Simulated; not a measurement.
## What DFT gives for Ca₅P₂N₂

```
Ca N P
1.0
     9.50726    0.13144   -0.09632
     0.06572    4.67532    0.00843
    -0.04816    0.00843    4.84941
Ca N P
5 2 2
Cartesian
  0.1034 2.3511 2.3934
  2.5135 4.5218 2.4416
  7.1251 4.6803 2.3970
  2.5481 2.2029 4.7719
  6.9634 2.2950 4.7445
  2.6605 2.5069 2.3814
  6.9466 2.5105 2.4740
  0.0131 0.2269 4.6921
  4.6802 4.7197 4.7291
```

Single point with r2SCAN, no spin polarisation. Cutoff 500 eV, PAW datasets, 2×4×4 Γ-centred k mesh, fermi-dirac filling (width 0.1 eV).

(1) What do density and ELF say about some of the short contacts?

(2) Is it stable against the elements?

(3) Which atom feels the largest force, and which way?

(4) What happens at the Fermi level?

(5) What does the stress say?

Origin: a cell with a point defect, so it need not be a known compound. Caveats: many states at the Fermi level without spin polarisation, so a magnetic state may lie lower; the k mesh is coarse if the cell is a metal; atoms or cell far from equilibrium.

## Answers

(1) Ca–N at 2.02 Å: least valence density 0.65 e/Å³ and ELF 0.23 there. P–Ca at 2.99 Å: least valence density 0.15 e/Å³ and ELF 0.12 there. Both are smooth PAW fields, read partly inside the augmentation spheres.

(2) -0.63 eV an atom against the elements' usual phases (free molecules for gases, crystals otherwise, with no correction for O₂ or N₂), so it is bound against them; other compounds may still compete. Relaxing would lower it.

(3) The largest is on N6: 3.27 eV/Å, components (-2.03, -2.56, -0.11). It makes 137° with the line to a nearest neighbour, Ca2 at 2.02 Å, pointing away from it.

(4) It is a metal, with about 7.9 states/eV a cell as the mean within 0.25 eV of the Fermi level, mostly P p (52 %) and N p (38 %).

(5) The pressure is -3.4 GPa (compression positive), so with the atoms held at these fractions the cell would first shrink; the forces are large, so a full relaxation may end otherwise. The principal stresses -7.7, -4.4, 1.8 GPa differ, so its shape would change too.

Timing: the run behind this (9 atoms in its input) took 35 s of wall time on 2 threads (processor not recorded). Launch command: `dft run input.yaml --threads 2 --pin off --max-ram 2560MiB --backend cpu --events-out ev --progress --plain --runs-dir out`. The program was a development build.
